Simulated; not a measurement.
**ZrSSe: the band gap up the ladder of functionals**

The task here is to estimate one member of a computed series from the others.

Program: an electronic-structure code. PAW datasets, plane waves. Values at 0 K without nuclear motion; spin polarisation is off, and the phase may be a hypothetical one.

## The system as given

The cell was relaxed beforehand with r2SCAN.

In-plane lattice: a = 3.751 Å, b = 3.751 Å, γ = 120.0°; thickness between the outer nuclei 2.99 Å. Near Zr stand 3 S at 2.57 Å and 3 Se at 2.70 Å; near S stand 3 Zr at 2.57 Å; near Se stand 3 Zr at 2.70 Å.

Coordinates:

```
CELL_PARAMETERS angstrom
3.75082 0.00000 0.00000
-1.87541 3.24830 0.00000
0.00000 0.00000 30.62549
ATOMIC_POSITIONS crystal
Zr 0.00000 0.00000 0.29643
S 0.33333 0.66667 0.34145
Se 0.66667 0.33333 0.24374
```
The sheet repeats along a and b alone.

The first run:

File input.yaml:

```yaml
crystal:
  lattice:
    - [3.7508151916, 0.0, 0.0]
    - [-1.8754075958, 3.2483012408, 0.0]
    - [0.0, 0.0, 30.625493404]
  atoms:
    - { symbol: Zr, position: [0.0, 0.0, 0.2964279375] }
    - { symbol: S, position: [0.3333333333, 0.6666666667, 0.3414488378] }
    - { symbol: Se, position: [0.6666666667, 0.3333333333, 0.2437416739] }
  periodic: [true, true, false]
kpoints:
  mp_grid: { grid: [12, 12, 1] }
  band_path:
    path:
      - [0, 0, 0]
      - [0.5, 0, 0]
      - [0.3333333333333, 0.3333333333333, 0]
      - [0, 0, 0]
    npoints: 10
hamiltonian:
  xc: pbe
scf:
  occupations: { method: fermi_dirac, width: 0.02 }
  n_extra_bands: 4
output:
  forces: true
  stress: true
  eigenvalues: true
```

Command:

```sh
> dft run input.yaml --threads 2 --pin off --max-ram 20275MiB --backend cpu --events-out ev --progress --plain --runs-dir out
```

Among the steps run: PBE band path; Single point with r2SCAN; HSE06 at the same geometry; Single point with PBE+SOC; Single point with PBE0; LDA; HSE06+SOC; r2SCANh; LC-ωPBE.

One of the session's tables, all rows but one given; the rest of the session is left out.

```
    level  gap (eV)
      PBE      0.82
   r2SCAN      1.13
    HSE06      1.53
  PBE+SOC      0.70
     PBE0      2.19
      LDA         ?
HSE06+SOC      1.40
  r2SCANh      1.63
  LC-ωPBE      5.98
```

Q: Estimate the row for LDA from the others.

As computed: gap (eV): 0.72. In the column «gap (eV)» it lies between PBE+SOC (0.70) and PBE (0.82).

Meshes: PBE 12×12×1, r2SCAN 12×12×1, HSE06 6×6×1, PBE+SOC 12×12×1, PBE0 6×6×1, LDA 12×12×1, HSE06+SOC 6×6×1, r2SCANh 6×6×1, LC-ωPBE 6×6×1.

The gap runs from 0.70 eV (PBE+SOC) to 5.98 eV (LC-ωPBE). PBE reaches 53 % of the HSE06 value, and r2SCAN 74 %. PBE0 lies 0.66 eV above HSE06, which differs from it by screening the long-range exchange.

Caveats from the session: Warnings in the runs' records: stress scf threshold loose, stress exchange threshold loose, xc potential rough in thin density.

Run times: 9 timed runs behind this (inputs of 3 atoms) took 7.3 to 56 s of wall time each (median 28 s), on 2 threads of AMD EPYC 7R13 (Zen 3), plus one NVIDIA H100 GPU for 6 of the runs. Among them: LDA single point, 7.3 s on 2 threads; PBE band structure, 8.6 s on 2 threads; r2SCAN single point, 18 s on 2 threads; LC-wPBE single point, 31 s on one NVIDIA H100 GPU, with 2 threads; r2SCANh single point, 41 s on one NVIDIA H100 GPU, with 2 threads; HSE06 single point, 48 s on one NVIDIA H100 GPU, with 2 threads. This isn't a like-for-like benchmark. The hosts were shared, so the times are rough. The program was a development build.
